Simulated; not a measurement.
**Trial structures of NbSnSe4: starts and ends**

Computed with an electronic-structure code, DFT PBE, scalar-relativistic, plane waves, PAW. All cells share a 420 eV cutoff and Γ-centred k meshes spaced about 0.3 Å⁻¹ or finer (0.25 for metals, 2π included). Collinear spin in cells that started with moments and kept them past the coarse steps, no spin elsewhere.

Each guess was relaxed in cell and atoms at zero pressure, within the symmetry of its start. These are static total energies at zero pressure. Coordination counts Se atoms around Nb and Sn (those within 1.25 times the shortest such distance or 1.15 times the sum of covalent radii, 1.27 where that leaves under three).

```tsv
guess	made from	start group	V start (Å³/atom)	end group	V end (Å³/atom)	coordination at the end	gap on mesh (eV)	largest moment (μB)	E over the lowest end (meV/atom)
1	a cell proposed by chemical analogy	Imma	24.8	Imma	27.1	Nb 6, Sn 6	0	-	1
2	a cell proposed by chemical analogy	P-3m1	24.7	P-3m1	26.9	Nb 6, Sn 6	0	-	4
3	a cell proposed by chemical analogy	P3m1	24.4	P3m1	28.0	Nb 6, Sn 6	0	0.5	0
4	a cell proposed by chemical analogy	P2/m	24.8	?	?	?	?	?	?
5	BPS4 type	I222	28.5	I222	41.3	Nb 4, Sn 4	0	-	92
```

Guess 4 as it starts:

```cif
data_structure
_symmetry_space_group_name_H-M 'P2/m'
_symmetry_Int_Tables_number 10
_cell_length_a 6.3400
_cell_length_b 3.6600
_cell_length_c 6.4000
_cell_angle_alpha 90.000
_cell_angle_beta 90.000
_cell_angle_gamma 90.000
_cell_volume 148.51
loop_
_atom_site_label
_atom_site_type_symbol
_atom_site_symmetry_multiplicity
_atom_site_Wyckoff_symbol
_atom_site_fract_x
_atom_site_fract_y
_atom_site_fract_z
_atom_site_occupancy
Nb1 Nb 1 a 0.00000 0.00000 0.00000 1
Sn1 Sn 1 e 0.50000 0.50000 0.00000 1
Se1 Se 2 m 0.66670 0.00000 0.75000 1
Se2 Se 2 n 0.16670 0.50000 0.75000 1
```

Problem. Predict the end of this guess and its energy over the lowest end.

Solution. It ends in Nb and Sn ordered on cadmium iodide sites, space group P2/m (No. 10), with a = 6.667 Å, b = 3.694 Å, c = 6.797 Å, β = 90.0°, 27.9 Å³/atom and no gap; its coordination is Nb 6, Sn 6, without spin. It lies 2 meV/atom over the lowest end, within the noise of guess 1 and within the noise of guess 2. Counting Se atoms around Nb and Sn, this end and the lowest (guess 3) both have Nb 6, Sn 6.

```
Nb Sn Se
1.0
     6.66699    0.00000    0.00000
     0.00000    3.69375    0.00000
    -0.00007    0.00000    6.79691
Nb Sn Se
1 1 4
Direct
  0.00000 0.00000 0.00000
  0.00000 0.50000 0.50000
  0.23513 0.00000 0.69369
  0.76487 0.00000 0.30631
  0.23282 0.50000 0.15531
  0.76718 0.50000 0.84469
```

The zero of energy is the elements' standard structures at the same level; no fitted shifts are applied. The references include grey tin.

Problem. Is the lowest end bound against the elements?

Solution. Yes: its formation energy is −0.54 eV/atom. A negative formation energy is needed for stability but isn't enough: competing phases decide.

The k mesh leaves some 4 meV/atom of noise in the energy of each metallic cell. No dispersion correction is applied, so the spacing and binding between layers, chains or molecules are poorly described (P3m1, P2/m, P-3m1, I222), and this can change margins and order among such cells. In P2/m, P-3m1, I222 an odd number of electrons in the primitive cell allows no gap without spin; a larger cell or a magnetic state could open one. A magnetic state wasn't ruled out in cells without spin, among them P2/m. The reference form of Se is held partly by dispersion forces, which this level lacks. Another magnetic order may lie lower. Cells relaxed within their symmetry can be saddle points. A lower structure may well exist outside this small set. Some types were kept out of the candidates beforehand, so the set may lack a known form.

Cost: 10 of the runs behind this (PBE cell relaxation; inputs of 6 to 12 atoms) needed 12 s to 19 min of wall time each (median 3.6 min), on one thread of Arm Neoverse V1. Launch command: `dft run input.yaml --threads 1 --pin off --max-ram 2560MiB --backend cpu --events-out ev --progress --plain --runs-dir out`. The hosts were shared, and the program was a development build.
